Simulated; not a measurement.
## WC-type SrTe

The computed numbers are results of r²SCAN, scalar-relativistic (no spin polarisation) in a plane-wave PAW code at 500 eV, Γ-centred 6×6×6 mesh, 0.05 eV Gaussian smearing. The datasets are the program's generated set soft_2.

```
CELL_PARAMETERS angstrom
4.58193 0.00000 0.00000
-2.29096 3.96807 0.00000
0.00000 0.00000 4.21303
ATOMIC_POSITIONS crystal
Sr 0.00000 0.00000 0.00000
Te 0.66667 0.33333 0.50000
```

This is a trial structure: the heavier alkaline earths' oxides and chalcogenides take the rock-salt structure.

The run above is the reference. The same cell was run again with other input settings; several of them aren't fit for production, so the rows show the settings' effect and aren't properties of the material.

```tsv
keys changed	outcome	ΔE (meV/atom)	P (GPa)	gap on the mesh (eV)	cell moment (μB)	largest force component (eV/Å)	SCF iterations	rough core-seconds	new warnings
none (reference)	converged	0.0	0.0	2.29	–	0.000	–	–	–
crystal.symmetry: {"detect": false}; hamiltonian.pseudopotentials: {"kind": "nc"}; scf.occupations.width: 0.05 → null; scf.occupations.method: "gaussian" → "tetrahedron_uncorrected"	converged	–	-1.5	2.30	–	0.000	8	50	band table not solved further; cutoff below recommended
basis.xc_grid: 4; hamiltonian.dispersion: "d4"; hamiltonian.pseudopotentials: {"kind": "paw", "source": "jth"}	converged	–	-0.4	2.28	–	0.000	6	12	cutoff below recommended; dispersion switch in reach; radial quadrature taken
hamiltonian.xc: "r2scan" → "pbesol"	converged	–	-1.4	1.76	–	0.000	6	5	–
scf.mixing.algorithm: "broyden"; scf.mixing.beta: 0.7; scf.mixing.ndim: 8	converged	0.0	0.0	2.29	–	0.000	6	14	–
scf.mixing.algorithm: "broyden"; scf.mixing.beta: 0.05; scf.mixing.ndim: 8; scf.eigensolver.kind: "davidson"; basis.precision: "f64"; scf.convergence.dr2_threshold: 1e-06	converged	0.0	0.0	2.29	–	0.000	14	19	force scf threshold loose; stress scf threshold loose
```

These changes also left energy (to 0.1 meV/atom), pressure, gap, moment and forces as in the reference: scf.eigensolver.kind: "davidson" | basis.xc_grid: 1.

ΔE is the energy with the smearing extrapolated to zero. It is left out where the change alters the Hamiltonian or the spin treatment. The varied runs start from atomic densities (corrected by the program's trained start where that serves), with the default search for lower states unless a row changes it.

**Question.** What happens with these changes: scf.convergence.dr2_threshold: 1e-09; hamiltonian.dispersion: "d3bjatm"; scf.initial_density.chi_scale: 0.1?

**Answer.** outcome converged, P (GPa) -0.6, gap on the mesh (eV) 2.29, largest force component (eV/Å) 0.000, SCF iterations 9, rough core-seconds 13, new warnings stress scf threshold loose.

**Question.** What happens with these changes: hamiltonian.xc: "r2scan" → "lda"; scf.mixing.algorithm: "msr1"; scf.mixing.beta: 0.2?

**Answer.** outcome converged, P (GPa) -2.6, gap on the mesh (eV) 1.69, largest force component (eV/Å) 0.000, SCF iterations 7, rough core-seconds 7.

Changing scf.eigensolver.kind only steers the path to self-consistency, so the energy stays within 0.5 meV/atom.

Other pseudopotential files need their own cutoff; where it is too low, pressure and moments show the cutoff and not the files.

The pair part of a dispersion correction pulls inward (a three-body part mostly pushes out), and in metals and ionic crystals with large ions it often overbinds.

Of the reference: Semilocal functionals underestimate band gaps, commonly by a third or more. For elements this heavy, spin–orbit coupling would shift levels and gaps; it isn't included here.

Hardware for the timed runs behind this: 2 threads of Arm Neoverse V1. The hosts were shared, and the program was a development build.
